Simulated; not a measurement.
The calculation used DFT PBE, scalar-relativistic, plane waves, PAW. All cells share a 420 eV cutoff and Γ-centred k meshes spaced at most about 0.3 Å⁻¹ (about 0.25 or finer for metals, 2π included). Collinear spin in cells that started with moments and kept them past the coarse steps, no spin elsewhere.

Temperature and zero-point effects are left out.

Compare these two cells of VMoS4, each relaxed at this level.

A. (no spin)

```cif
data_structure
_symmetry_space_group_name_H-M 'P-6m2'
_symmetry_Int_Tables_number 187
_cell_length_a 3.1770
_cell_length_b 3.1770
_cell_length_c 14.8993
_cell_angle_alpha 90.000
_cell_angle_beta 90.000
_cell_angle_gamma 120.000
_cell_volume 130.23
loop_
_atom_site_label
_atom_site_type_symbol
_atom_site_symmetry_multiplicity
_atom_site_Wyckoff_symbol
_atom_site_fract_x
_atom_site_fract_y
_atom_site_fract_z
_atom_site_occupancy
V1 V 1 b 0.00000 0.00000 0.50000 1
Mo1 Mo 1 a 0.00000 0.00000 0.00000 1
S1 S 2 h 0.33333 0.66667 0.10503 1
S2 S 2 h 0.33333 0.66667 0.59934 1
```

B. (site moments V 0.8 μB)

```cif
data_structure
_symmetry_space_group_name_H-M 'P-6m2'
_symmetry_Int_Tables_number 187
_cell_length_a 3.1834
_cell_length_b 3.1834
_cell_length_c 13.9701
_cell_angle_alpha 90.000
_cell_angle_beta 90.000
_cell_angle_gamma 120.000
_cell_volume 122.61
loop_
_atom_site_label
_atom_site_type_symbol
_atom_site_symmetry_multiplicity
_atom_site_Wyckoff_symbol
_atom_site_fract_x
_atom_site_fract_y
_atom_site_fract_z
_atom_site_occupancy
V1 V 1 f 0.66667 0.33333 0.50000 1
Mo1 Mo 1 c 0.33333 0.66667 0.00000 1
S1 S 2 h 0.33333 0.66667 0.60645 1
S2 S 2 i 0.66667 0.33333 0.11183 1
```

**Question.** Which is lower in energy, and by how much?

**Answer.** B is lower, by 8 meV/atom. A has space group P-6m2 (No. 187), 21.7 Å³/atom and no gap on its mesh; B has V and Mo ordered on 2H molybdenite sites, space group P-6m2 (No. 187), 20.4 Å³/atom and no gap. Counting S atoms around Mo and V (those within 1.25 times the shortest such distance or 1.15 times the sum of covalent radii), A and B both have V 6, Mo 6. Their magnetic states differ too, which can make part of the margin. Both come from invented guesses.

The k mesh leaves some 4 meV/atom of noise in the energy of each metallic cell. Weakly bound directions are ill-defined at this level, which has no dispersion term (P-6m2 at 21.7 Å³/atom, P-6m2 at 20.4 Å³/atom), and this can change margins and order among such cells. In P-6m2 at 21.7 Å³/atom an odd number of electrons in the primitive cell allows no gap without spin; a larger cell or a magnetic state could open one. No Hubbard U is applied to the 3d shell of V. The magnetic state reached may not be the lowest. Trial moments died out on the coarse mesh in P-6m2; another magnetic start might hold. Cells relaxed within their symmetry can be saddle points. Some structure types and database cells were kept out of the candidates from the start, so a known form may be missing.

Wall time of the runs with 6 atoms in the input, where recorded: PBE single point, 54 s; PBE cell relaxation (2 runs), 3.1 to 7.9 min each. They ran on one thread of Intel Xeon at 2.7 GHz. Launch command: `dft run input.yaml --threads 1 --pin off --max-ram 2560MiB --backend cpu --events-out ev --progress --plain --runs-dir out`. The times give a sense of scale, and aren't a controlled comparison. The hosts were shared with other jobs. The program was a development build.
